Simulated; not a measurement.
# Te chain started as a dimerised line: period, moment and channels by functional, part 2 of 4

Wanted: the relaxed geometry and the open channels of the Te chain started as a dimerised line, by several methods.

DFT PBE, plane waves, PAW; relaxation of a chain's period (the session's first sound run).

So far. Step 2 (The relaxed wire, level PBE, cutoff 420 eV): The cell's length comes to 5.592 Å with no moment.

## (3) The wire at its relaxed period, level PBE, cutoff 420 eV

This step: DFT PBE, plane waves, PAW; channels and complex bands of a perfect chain.

At the relaxed period the Bloch states of the perfect chain are found at each energy: those that move forward count the open channels, and those that decay describe how a disturbance dies away inside the wire itself. An energy step of 0.035 eV is under the 0.039 eV that the program asks for its thermal average at 300 K.

Input file input.yaml:

```yaml
crystal:
  lattice:
    - [7.5, 0.0, 0.0]
    - [0.0, 7.5, 0.0]
    - [0.0, 0.0, 5.5924559333]
  atoms:
    - { symbol: Te, position: [0.5, 0.5, 0.962880072] }
    - { symbol: Te, position: [0.5, 0.5, 0.487119928] }
kpoints:
  mp_grid: { grid: [1, 1, 15] }
  band_path: { path: ["Γ", Z], npoints: 60 }
scf:
  occupations: { method: fermi_dirac, width: 0.05 }
hamiltonian:
  xc: pbe
output:
  transmission:
    e_range: [-2, 2]
    de: 0.035
    kmesh: [1, 1]
    reduced_basis: true
    leads: [[0, 0]]
  dos: { projected: true, e_range: [-6, 4] }
  write_potential: true
  write_density: true
  volumetric_format: npy
  elf: true
```

Run with:

```bash
> dft run input.yaml --threads 4 --pin off --max-ram 8192MiB --backend cpu --events-out ev --progress --plain --runs-dir out
```

Numbers of over 12 decimals in the logs are rounded to 6 here.

What it wrote:

```text
[...]
Crystal: 2 atoms, lattice volume = 314.576 Å³
Basis set: ecut = 420 eV, 6195 PW (Γ)
Bands: 20, of which v1, the nominal top of the filled ones, is band 16 counted from 1 (15 counted from 0)
Symmetry: 16 space group operations
[...]
k-points: 8 of 15
[...]
SCF iter   1: F=—  HF=-13958.630519 eV  |F-HF|=—  |Δ(HF+E_count)|=         —  Δρ=1.48e-3  dr2=2.76e-2  ethr=1.77e-3  ⟨swp⟩=7.4  Hψ=877  notcnv=0
[...]
SCF iter   7: F=-13958.633163 eV  HF=-13958.633163 eV  |F-HF|=3.97e-9  |Δ(HF+E_count)|=   1.43e-9  Δρ=1.20e-6  dr2=5.17e-9  ethr=3.13e-10  ⟨swp⟩=5.6  Hψ=576  notcnv=0
SCF 1 converged in 7 iterations: F = -13958.633163 eV  dr2 = 5.17e-9
[...]
NSCF: frozen V_eff on 61 k-points
transmission: 7 of 42 steps passed
transmission: 14 of 42 steps passed
[...]
transmission: 42 of 42 steps passed
WARN: The output density's exchange-correlation potential varies sharply where the density is thin. Do not read a vacuum level from v_tot or v_xc, or from such a field of the output density. On a cell that repeats whose density bears no net charge and no dipole along the vacuum's axis use v_es (v_loc + v_h of the components); under efield.dipole_correction with no amplitude use v_es + v_field, which holds any externa [...]
SCF converged after 7 iterations
Free energy (F): -13958.633163 eV
[...]
Internal energy: -13958.616318 eV  (E = F + TS)
E sigma→0 (E₀):  -13958.624741 eV
Entropy (-TS):   -0.016845 eV (-8.422 meV/atom)
Fermi energy:    -2.284030 eV
[...]
--- Band table (eV; the first three rows and the last of 8) ---
  k-point 0: bands = [... 12 lower, -7.2685, -4.5951, -4.5951, -1.5790, -1.5790, 1.3195, 2.7927, 3.8374]
  k-point 1: bands = [... 12 lower, -7.1042, -4.5749, -4.5749, -1.6391, -1.6391, 1.3400, 2.8135, 3.9304]
  k-point 2: bands = [... 12 lower, -6.6664, -4.5145, -4.5145, -1.8064, -1.8064, 1.4010, 2.8761, 3.4302]
  k-point 7: bands = [... 12 lower, -3.7624, -3.7624, -3.1319, -3.1319, -2.8878, -1.3670, 2.3500, 2.6813]
--- Transmission ---
  basis      : 497 plane waves across, 7 finite elements along
  points     : 1, standing for a mesh of 1 x 1
  filling    : by the input's occupations and mesh, since the crystals that have channels conduct as metals do. If one of these is a semiconductor, that mesh has misplaced its level
  energies   : 115 from -2.000000 to 1.990000 eV about the Fermi level, 0.035000 eV apart; the leads are filled to 0.000000 eV, and channels, transmission and decay are at -0.005000 eV
  crystal 0  : Te2, at the sites [0, 0], period 5.5925 Å: whole cells are its period
    offset         : up to 0.0000 Å between an atom of the period and one for which it stands
    filled         : 21.0 meV under the level at which it is neutral
    channels       : 2.000000e0 a spin
    conductance    : 2.7549e14 S/m² at 300 K; may be off by some 0.0 % by where its bands' edges are placed, 0.0 % from the distance to neutral
```

The job ended after 22 s (4 threads of AMD EPYC 7R43, shared host; peak memory 0.6 GiB).

Numbers from this step:

- energy at zero smearing: -13958.6247 eV
- channels at the energy nearest the Fermi level, one spin: 2
- conductance of the lead as this run defines it: 2.000 G₀
- band gap: 0 eV

Open channels of the lead, one spin against energy, zero at the Fermi level:

energy (eV), open channels of the lead, one spin and a bar from the least value:
```
    -2.00       3.00 ##############################
    -1.90       3.00 ##############################
    -1.79       3.00 ##############################
    -1.69       3.00 ##############################
    -1.58       3.00 ##############################
    -1.48       3.00 ##############################
    -1.37       1.00 
    -1.23       1.00 
    -1.12       1.00 
    -1.02       1.00 
    -0.92       1.00 
    -0.81       3.00 ##############################
    -0.70       3.00 ##############################
    -0.60       3.00 ##############################
    -0.49       3.00 ##############################
    -0.39       2.00 ###############
    -0.28       2.00 ###############
    -0.18       2.00 ###############
    -0.07       2.00 ###############
    -0.01       2.00 ###############
     0.07       2.00 ###############
     0.17       2.00 ###############
     0.28       2.00 ###############
     0.38       2.00 ###############
     0.48       2.00 ###############
     0.59       2.00 ###############
     0.69       2.00 ###############
     0.80       1.00 
     0.91       1.00 
     1.01       1.00 
     1.11       1.00 
     1.22       1.00 
     1.36       1.00 
     1.47       1.00 
     1.57       1.00 
     1.68       1.00 
     1.78       1.00 
     1.89       1.00 
     1.99       1.00
```

The slowest values at each energy, most degenerate partners merged, listed up to 1.5 1/Å. Im kz of the slowest decaying states against energy, zero at the Fermi level:

```csv
energy (eV),decay 1 (Å⁻¹),decay 2 (Å⁻¹),decay 3 (Å⁻¹),decay 4 (Å⁻¹)
-2.000,1.23,1.38,1.50,-
-1.790,1.20,1.36,1.48,1.49
-1.615,1.18,1.34,1.46,1.47
-1.405,0.0423,1.16,1.32,1.44
-1.195,0.0754,1.14,1.30,1.42
-0.985,0.0564,1.11,1.27,1.40
-0.810,1.09,1.26,1.39,1.40
-0.600,1.06,1.23,1.36,1.38
-0.390,0.0161,1.04,1.21,1.34
-0.215,0.0346,1.01,1.19,1.33
-0.005,0.0427,0.984,1.17,1.30
0.205,0.0440,0.955,1.14,1.28
0.415,0.0393,0.925,1.12,1.26
0.590,0.0288,0.899,1.10,1.24
0.800,0.0918,0.867,1.07,1.22
1.010,0.159,0.834,1.04,1.19
1.185,0.194,0.806,1.02,1.17
1.395,0.224,0.770,0.993,1.15
1.605,0.248,0.732,0.965,1.12
1.815,0.265,0.693,0.935,1.10
```

The electronic bands at the labelled points (eV, zero at the Fermi level):

```csv
point,band 13,band 14,band 15,band 16,band 17,band 18,band 19
Γ,-4.98,-2.31,-2.31,0.70,0.70,3.60,5.08
halfway,-3.23,-2.03,-2.03,0.02,0.02,3.83,4.11
Z,-1.45,-1.45,-0.88,-0.88,-0.43,0.73,4.74
```

The electronic bands as a text plot (rows in eV, shown from -5.0 to 4.8 only):

```
    4.6 |                      ****                     *********
    4.2 |                          ***   ***************
    3.8 |      **************************
    3.4 |******                         ***
    3.0 |                                  ***
    2.6 |                                     ***
    2.2 |                                        ***
    1.8 |                                           ***
    1.4 |                                              ****
    1.0 |                                                  *****
    0.5 |*******************                                    *
    0.1 |                   ***********
   -0.3 |                              ***********             **
   -0.7 |                                         ***************
   -1.1 |                                             ****
   -1.5 |                                          **************
   -1.9 |                       *******************
   -2.3 |***********************            ****
   -2.7 |                               ****
   -3.1 |                           ****
   -3.6 |                       ****
   -4.0 |                  *****
   -4.4 |            ******
   -4.8 |************
         Γ                                                      Z
```

Electrostatic potential energy in the ca plane at fractional y = 0.500, with atoms of Te within 0.2 Å of it. With pseudopotentials it is smooth inside the atoms' cores, unlike the true potential.

Ten even steps from '0' (-19 eV) to '9' (29 eV), each cell a mean:
```
444444444444444
444444444444444
444444444444444
444444444444444
444444444444444
444444434444443
233443222334322
013331000133200
501320374012027
920210899101079
811210697011059
102320020022002
123332101233310
334444333344433
444444444444444
444444444444444
444444444444444
444444444444444
444444444444444
444444444444444
```
Columns run along c (5.6 Å; values clipped at the 3rd and 97th percentile), rows up along a (7.5 Å). Atoms in or near the plane, at fractional coordinates: Te at (0.96, 0.50), Te at (0.49, 0.50).

Valence density in the ca plane at fractional y = 0.500, with atoms of Te within 0.2 Å of it. It is the smooth field of the valence electrons, not physical close to the nuclei.

Values in e/Å³, 20 rows by 15 columns, each cell a mean:
```
 0  0  0  0  0  0  0  0  0  0  0  0  0  0  0
 0  0  0  0  0  0  0  0  0  0  0  0  0  0  0
 0  0  0  0  0  0  0  0  0  0  0  0  0  0  0
 0  0  0  0  0  0  0  0  0  0  0  0  0  0  0
 0  0  0  0  0  0  0  0  0  0  0  0  0  0  0
 0  0  0  0  0  0  0  0  0  0  0  0  0  0  0
 0  0  0  0  0  0  0  0  0  0  0  0  0  0  0
 1  0  0  0  0  0  1  1  1  0  0  0  0  1  1
 5  1  0  0  0  1  4  7  4  1  0  0  1  3  7
11  3  1  0  0  2  9 16 10  2  1  1  1  7 15
 9  2  1  0  0  1  6 12  8  2  1  0  1  5 12
 2  1  0  0  0  1  2  3  2  1  0  0  1  1  3
 0  0  0  0  0  0  0  1  0  0  0  0  0  0  1
 0  0  0  0  0  0  0  0  0  0  0  0  0  0  0
 0  0  0  0  0  0  0  0  0  0  0  0  0  0  0
 0  0  0  0  0  0  0  0  0  0  0  0  0  0  0
 0  0  0  0  0  0  0  0  0  0  0  0  0  0  0
 0  0  0  0  0  0  0  0  0  0  0  0  0  0  0
 0  0  0  0  0  0  0  0  0  0  0  0  0  0  0
 0  0  0  0  0  0  0  0  0  0  0  0  0  0  0
```
Columns run along c (5.6 Å), rows up along a (7.5 Å). Atoms in or near the plane, at fractional coordinates: Te at (0.96, 0.50), Te at (0.49, 0.50).

ELF in the ca plane at fractional y = 0.500, with atoms of Te within 0.2 Å of it. It is the smooth field of the valence electrons, not physical close to the nuclei.

Ten even steps from '0' (0.00) to '9' (0.76), each cell a mean:
```
000000000000000
000000000000000
100000111000001
321002343100123
752114676321357
984237998633589
996358998755789
676467766666766
256456312567531
045455100466410
146455201467520
566467545667654
886358877766777
985248999744689
863125887522478
531013554211245
210001221000012
000000000000000
000000000000000
000000000000000
```
Columns run along c (5.6 Å), rows up along a (7.5 Å). Atoms in or near the plane, at fractional coordinates: Te at (0.96, 0.50), Te at (0.49, 0.50).

By hand: the program gives 2.7549 × 10^14 S/m² over the cell's cross-section of 56.25 Å² = 5.625 × 10^-19 m², so one cell conducts 1.550 × 10^-4 S. Divided by G0 = 2e²/h = 7.748 × 10^-5 S this is 2.00 G0, a resistance of 6.45 kΩ.

At the computed energy nearest the Fermi level there are 2 channels a spin, and the thermal average gives 2.00 G₀.

## (4) Relaxing the period, cutoff 500 eV

This step: DFT r2SCAN, plane waves, PAW; relaxation of a chain's period.

The relaxation is repeated under another functional. r2SCAN also reads the kinetic-energy density; it often gives larger moments and wider gaps than PBE, at a higher cost. Against the first PBE run of this kind, the cutoff is 500 eV against 420.

Input file input.yaml:

```yaml
crystal:
  lattice:
    - [7.5, 0.0, 0.0]
    - [0.0, 7.5, 0.0]
    - [0.0, 0.0, 5.244]
  atoms:
    - { symbol: Te, position: [0.5, 0.5, 0.0], spin: 0.3 }
    - { symbol: Te, position: [0.5, 0.5, 0.45], spin: 0.3 }
magnetization:
  spin_polarized: true
kpoints:
  mp_grid: { grid: [1, 1, 16] }
scf:
  occupations: { method: fermi_dirac, width: 0.05 }
hamiltonian:
  xc: r2scan
relax:
  cell: { fix: [a, b, alpha, beta, gamma] }
  max_steps: 60
```

What it wrote:

```text
[...]
Crystal: 2 atoms, lattice volume = 294.975 Å³
Basis set: ecut = 500 eV, 7483 PW (Γ), exchange–correlation on 240×240×160 points (64 copies of the dense FFT grid, shifted against one another)
Bands: 21, of which v1, the nominal top of the filled ones, is band 16 counted from 1 (15 counted from 0)
Symmetry: 16 space group operations
[...]
0.000000       0.140360       0.000000
        0.000000       0.000000      -0.006059
  P = ⅓ Tr σ = 0.0916 GPa (0.916 kbar)
--- Relaxed structure (4 steps of the walk, 4 accepted, 1 SCFs on fresh bases) ---
[...]
cell:  # Å, volume = 308.1409 Å³
    - [7.5, 0.0, 0.0]
    - [0.0, 7.5, 0.0]
    - [0.0, 0.0, 5.478060]
  atoms:
    - { symbol: Te, position: [0.5, 0.5, -0.025030] }
    - { symbol: Te, position: [0.5, 0.5, 0.475030] }
[key lines of the parts left out:]
SCF converged after 8 iterations
Magnetization: 0.0000 μB (16.0000 up, 16.0000 down)
Free energy (F): -13988.137847 eV
Fermi energy:    -2.342266 eV
```

The job ended after 60 s (4 threads; peak memory 1.2 GiB).

Step by step:

```csv
step,energy less that of the first step (eV),largest force component (eV/Å),pressure (GPa),volume (Å³)
1,0.0000,4.5477,3.03,294.97
2,-0.6526,0.0351,0.00,309.34
3,-0.6534,0.0326,0.03,308.86
4,-0.6540,0.0013,0.09,308.14
5*,-0.6544,0.0013,0.09,308.14
```

Relaxation steps marked * repeat the geometry before them on a plane-wave basis chosen anew for their cell, so energy and pressure can jump there.

Forces are held to the 16 operations that the run works with; a distortion that breaks them can't arise in this run.

```csv
cell as run,before,after,change
c (Å),5.244,5.478,+4.5 %
```

The atoms that moved most (Å, along periodic axes as changes of fractional coordinates times the final cell, across vacuum about the mean position):

```csv
atom,dx,dy,dz,length
Te1,0.000,0.000,-0.137,0.137
Te2,0.000,0.000,0.137,0.137
```

Final coordinates:

```xyz
2
Lattice="7.5000 0.0000 0.0000 0.0000 7.5000 0.0000 0.0000 0.0000 5.4781" Properties=species:S:1:pos:R:3
Te    3.7500    3.7500   -0.1371
Te    3.7500    3.7500    2.6022
```

The cell's length comes to 5.478 Å, -2.0 % against the first run, with no moment. The two atoms stand evenly on a line, so the true period is half of it.

## (5) The perfect wire, level r2SCAN, cutoff 500 eV

This step: DFT r2SCAN, plane waves, PAW; channels and complex bands of a perfect chain.

The channels are counted again under r2SCAN, at the period that it gave. Its window is narrower, to save time.

Input file input.yaml:

```yaml
crystal:
  lattice:
    - [7.5, 0.0, 0.0]
    - [0.0, 7.5, 0.0]
    - [0.0, 0.0, 5.4780602747]
  atoms:
    - { symbol: Te, position: [0.5, 0.5, 0.974969514] }
    - { symbol: Te, position: [0.5, 0.5, 0.475030486] }
kpoints:
  mp_grid: { grid: [1, 1, 15] }
  band_path: { path: ["Γ", Z], npoints: 60 }
scf:
  occupations: { method: fermi_dirac, width: 0.05 }
hamiltonian:
  xc: r2scan
output:
  transmission:
    e_range: [-0.7, 0.7]
    de: 0.035
    kmesh: [1, 1]
    reduced_basis: true
    leads: [[0, 0]]
  dos: { projected: true, e_range: [-6, 4] }
```

What it wrote:

```text
[...]
Crystal: 2 atoms, lattice volume = 308.141 Å³
Basis set: ecut = 500 eV, 7819 PW (Γ), exchange–correlation on 240×240×160 points (64 copies of the dense FFT grid, shifted against one another)
Bands: 20, of which v1, the nominal top of the filled ones, is band 16 counted from 1 (15 counted from 0)
Symmetry: 16 space group operations
[...]
k-points: 8 of 15
[...]
k-point 7: bands = [... 12 lower, -3.8505, -3.8505, -3.5308, -3.5308, -2.4948, -1.3972, 3.0131, 3.3478]
--- Transmission ---
  basis      : 593 plane waves across, 8 finite elements along
  points     : 1, standing for a mesh of 1 x 1
[...]
crystal 0  : Te2, at the sites [0, 0], period 5.4781 Å: whole cells are its period
[...]
filled         : 77.2 meV under the level at which it is neutral
    channels       : 3.000000e0 a spin
[...]
[key lines of the parts left out:]
SCF converged after 6 iterations
Free energy (F): -13988.127427 eV
Fermi energy:    -2.389088 eV
```

Elapsed: 27 s, on 4 threads; peak memory 1.1 GiB.

The open channels of the lead, one spin stays at 3 for energy from -0.7 to 0.7 eV.

At the computed energy nearest the Fermi level there are 3 channels a spin, and the thermal average gives 3.00 G₀.

## (6) The relaxed wire

This step: DFT PBEsol, plane waves, PAW; relaxation of a chain's period.

The relaxation is repeated under another functional. PBEsol weakens PBE's gradient terms and usually lands between LDA and PBE.

Input file input.yaml:

```yaml
crystal:
  lattice:
    - [7.5, 0.0, 0.0]
    - [0.0, 7.5, 0.0]
    - [0.0, 0.0, 5.244]
  atoms:
    - { symbol: Te, position: [0.5, 0.5, 0.0], spin: 0.3 }
    - { symbol: Te, position: [0.5, 0.5, 0.45], spin: 0.3 }
magnetization:
  spin_polarized: true
kpoints:
  mp_grid: { grid: [1, 1, 16] }
scf:
  occupations: { method: fermi_dirac, width: 0.05 }
hamiltonian:
  xc: pbesol
relax:
  cell: { fix: [a, b, alpha, beta, gamma] }
  max_steps: 60
```

What it wrote:

```text
[...]
Crystal: 2 atoms, lattice volume = 294.975 Å³
Basis set: ecut = 420 eV, 5785 PW (Γ), exchange–correlation on 108×108×72 points (8 copies of the dense FFT grid, shifted against one another)
Bands: 21, of which v1, the nominal top of the filled ones, is band 16 counted from 1 (15 counted from 0)
Symmetry: 16 space group operations
[...]
0.000000       0.154025       0.000000
        0.000000       0.000000       0.020289
  P = ⅓ Tr σ = 0.1094 GPa (1.094 kbar)
--- Relaxed structure (5 steps of the walk, 5 accepted, 1 SCFs on fresh bases) ---
[...]
cell:  # Å, volume = 306.3396 Å³
    - [7.5, 0.0, 0.0]
    - [0.0, 7.5, 0.0]
    - [0.0, 0.0, 5.446037]
  atoms:
    - { symbol: Te, position: [0.5, 0.5, -0.025087] }
    - { symbol: Te, position: [0.5, 0.5, 0.475087] }
[key lines of the parts left out:]
SCF converged after 8 iterations
Magnetization: 0.0000 μB (16.0000 up, 16.0000 down)
Free energy (F): -13801.382584 eV
Fermi energy:    -2.175739 eV
```

Run time: 20 s. Hardware: 4 threads; peak memory 0.66 GiB.

Step by step:

```csv
step,energy less that of the first step (eV),largest force component (eV/Å),pressure (GPa),volume (Å³)
1,0.0000,4.5921,2.79,294.97
2,-0.6091,0.0471,-0.10,309.66
3,-0.6126,0.0001,-0.02,308.56
4,-0.6147,0.0791,0.10,306.91
5,-0.6162,0.0043,0.11,306.34
6*,-0.6167,0.0043,0.11,306.34
```

Relaxation steps marked * repeat the geometry before them on a plane-wave basis chosen anew for their cell, so energy and pressure can jump there.

The run keeps the 16 symmetry operations that it works with, so distortions that break them were not tested.

```csv
cell as run,before,after,change
c (Å),5.244,5.446,+3.9 %
```

The atoms that moved most (Å, along periodic axes as changes of fractional coordinates times the final cell, across vacuum about the mean position):

```csv
atom,dx,dy,dz,length
Te1,0.000,0.000,-0.137,0.137
Te2,0.000,0.000,0.137,0.137
```

Final coordinates:

```
Te
1.0
     7.50000    0.00000    0.00000
     0.00000    7.50000    0.00000
     0.00000    0.00000    5.44604
Te
2
Direct
  0.50000 0.50000 0.97491
  0.50000 0.50000 0.47509
```

The cell's length comes to 5.446 Å, -2.6 % against the first run, with no moment. The two atoms stand evenly on a line, so the true period is half of it.

[end of part 2 of 4]

[Logs are printed without paths, hosts, clocks, repeated set-up lines and the standing remarks that a program may print on its own settings, such as how far it seeks lower states.]

[Hosts, paths, dates, database ids (printed as entryN), source tags and the programs' standing remarks are cut or masked in the printed files.]
